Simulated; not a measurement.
A trial cell of TaRu₂, before relaxation:

```xyz
3
Lattice="0.0000 2.7089 2.7089 2.7089 0.0000 2.7089 2.7089 2.7089 0.0000" Properties=species:S:1:pos:R:3 pbc="T T T"
Ta    0.0000    0.0000    0.0000
Ru    1.3544    1.3544    1.3544
Ru    4.0633    4.0633    4.0633
```

Method: DFT PBE, scalar-relativistic, plane waves, PAW. Cutoff 420 eV, Gaussian smearing, Γ-centred meshes. Cell and atoms relax first on a coarse mesh and then on a finer one. In between, the cell is made exact in the group found at 0.06 Å. In metals the finer mesh still leaves noise of several meV/atom or more. The steps can't lower the symmetry of their start. No spin polarisation in the relaxation; trial moments died out in a coarse test.

A guess keeps its type if space group and coordination stay and the shape of the cell changes little (axis ratios within about 15 %, angles within 6°); the volume may change.

Question: Does it keep its structure type, or change into something else?

Answer: It keeps its type: symmetry leaves only the cell edge free. The symmetry stays Fm-3m (No. 225). The end has the fluorite type. The volume per atom grows by 34.5 %, from 13.3 to 17.8 Å³. The shortest distance goes from 2.35 Å (Ta–Ru) to 2.59 Å (Ta–Ru). Counting neighbours within 15 % of an atom's shortest distance, the start has Ru 4, Ta 8 and the end Ru 4, Ta 8.

Formation energies are uncorrected and refer to the elements' standard structures at the same level.

Question: At what energy does it end?

Answer: +0.35 eV/atom. A positive value: parting into the elements would lower its energy.

The last run used a 14×14×14 mesh for its 3-atom cell and Gaussian smearing of 0.10 eV. Spin–orbit coupling, which can matter for Ta, is left out. A later test with randomly moved atoms came back to the same energy, though modes that don't fit the test's cell weren't probed. Another cell of TaRu2 relaxed alike, in Fd-3m, lies 0.41 eV/atom lower, so this cell isn't the stable form at this level.

Wall-clock times, where recorded: PBE single point (2 runs, 3 atoms), 1.7 to 11 s each; PBE cell relaxation (3 runs, 3 to 6 atoms), 21 s to 2.4 min each. They ran on one thread of Intel Xeon at 2.5 GHz (Skylake/Cascade Lake). Launch command: `dft run input.yaml --threads 1 --pin off --max-ram 2560MiB --backend cpu --events-out ev --progress --plain --runs-dir out`. Each time covers all that its run computed. The hosts were shared, and the program was a development build.
